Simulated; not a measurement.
Computed with an electronic-structure code, DFT PBE, scalar-relativistic, plane waves, PAW. All cells share a 420 eV cutoff and Γ-centred k meshes spaced about 0.3 Å⁻¹ or finer (0.25 for metals, 2π included). No spin polarisation.

Relaxed forms of ZnH2I4:

Cell 1.

```
CELL_PARAMETERS angstrom
7.94961 0.00000 0.00000
0.00000 4.31740 0.00000
-1.98060 0.00000 7.74941
ATOMIC_POSITIONS crystal
Zn 0.42115 0.00000 0.43857
H 0.10376 0.00000 0.05160
H 0.77595 0.50000 0.80736
I 0.31395 0.00000 0.06648
I 0.79886 0.50000 0.01703
I 0.74646 0.00000 0.50050
I 0.25618 0.50000 0.51666
```

Cell 2.

```
CELL_PARAMETERS angstrom
4.34692 0.00000 0.00000
1.57022 7.25370 0.00000
1.22142 1.43859 8.07558
ATOMIC_POSITIONS crystal
Zn 0.32949 0.37658 0.44706
H 0.37995 0.00182 0.26456
H 0.78956 0.71601 0.72654
I 0.15173 0.73351 0.38088
I 0.45679 0.21433 0.16489
I 0.56265 0.72414 0.90239
I 0.82983 0.23361 0.61369
```

Question: How do gap and energy differ between these forms?

Answer: Gaps on the mesh: 2.51 eV for cell 2, 1.91 eV for cell 1. Lowest in energy is cell 2; cell 1 lies 10 meV/atom higher. The lowest form also has the widest gap. Counting I atoms around H and Zn (those within 1.25 times the shortest such distance or 1.15 times the sum of covalent radii): cell 1 (Pm, 38.0 Å³/atom) has Zn 4, H 1; cell 2 (P1, 36.4 Å³/atom) has Zn 4, H 1.

Gaps are read on each cell's k mesh and can be smaller between its points; Kohn–Sham gaps at this level usually fall short of measured ones. The missing spin–orbit coupling can work the other way here. Weakly bound directions are ill-defined at this level, which has no dispersion term (Pm, P1), and this can change margins and order among such cells. Spin–orbit coupling, which can matter for I, is left out. With hydrogen, zero-point motion can shift such differences by 10 meV/atom or more. With atoms moved at random, cell 1 went lower on a coarse mesh, which no converged run confirmed. With atoms moved at random, cell 2 came back. Some structure types and database cells were kept out of the candidates from the start, so a known form may be missing.

Wall time of the runs, where recorded: PBE cell relaxation (2 runs, 7 atoms), 9.6 to 10 min each on one thread; PBE phonon run, 20 min on 3 threads. They ran on Arm Neoverse V2. Launch command of the longest: `dft run input.yaml --threads 3 --pin off --max-ram 7680MiB --backend cpu --events-out ev --progress --plain --runs-dir out`. The times give a sense of scale, and aren't a controlled comparison. The hosts were shared with other jobs. The program was a development build.
